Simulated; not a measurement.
All numbers below come from an electronic-structure code, DFT PBE, scalar-relativistic, plane waves, PAW. All cells share a 420 eV cutoff and Γ-centred k meshes spaced at most about 0.3 Å⁻¹ (about 0.25 or finer for metals, 2π included). No spin polarisation.

All energies are static (0 K, no zero-point motion).

Task: Order these relaxed structures of As3Ru by energy, lowest first, with the energy over the lowest of them.
A.

```cif
data_structure
_symmetry_space_group_name_H-M 'Cmcm'
_symmetry_Int_Tables_number 63
_cell_length_a 8.3813
_cell_length_b 11.1544
_cell_length_c 4.0133
_cell_angle_alpha 90.000
_cell_angle_beta 90.000
_cell_angle_gamma 90.000
_cell_volume 375.20
loop_
_atom_site_label
_atom_site_type_symbol
_atom_site_symmetry_multiplicity
_atom_site_Wyckoff_symbol
_atom_site_fract_x
_atom_site_fract_y
_atom_site_fract_z
_atom_site_occupancy
As1 As 4 c 0.50000 0.26041 0.25000 1
As2 As 8 g 0.30462 0.09736 0.25000 1
Ru1 Ru 4 c 0.50000 0.91817 0.25000 1
```

B.

```cif
data_structure
_symmetry_space_group_name_H-M 'P6_3/mmc'
_symmetry_Int_Tables_number 194
_cell_length_a 6.5328
_cell_length_b 6.5328
_cell_length_c 4.1495
_cell_angle_alpha 90.000
_cell_angle_beta 90.000
_cell_angle_gamma 120.000
_cell_volume 153.37
loop_
_atom_site_label
_atom_site_type_symbol
_atom_site_symmetry_multiplicity
_atom_site_Wyckoff_symbol
_atom_site_fract_x
_atom_site_fract_y
_atom_site_fract_z
_atom_site_occupancy
As1 As 6 h 0.80256 0.60512 0.25000 1
Ru1 Ru 2 c 0.33333 0.66667 0.25000 1
```

Result: A (0 meV/atom), B (291 meV/atom). Forms: A Cmcm; B P6_3/mmc. Counting As atoms around Ru (those within 1.25 times the shortest such distance or 1.15 times the sum of covalent radii): A has Ru 8; B has Ru 6. A holds As–As units of three or more atoms (shortest 2.45 Å); in B the shortest As–As distance is 2.66 Å, near bonding range too. Both come from invented guesses.

No dispersion correction is applied, so the spacing and binding between layers, chains or molecules are poorly described (Cmcm), and this can change margins and order among such cells. Cells relaxed within their symmetry can be saddle points. Some types were kept out of the candidates beforehand, so the set may lack a known form.
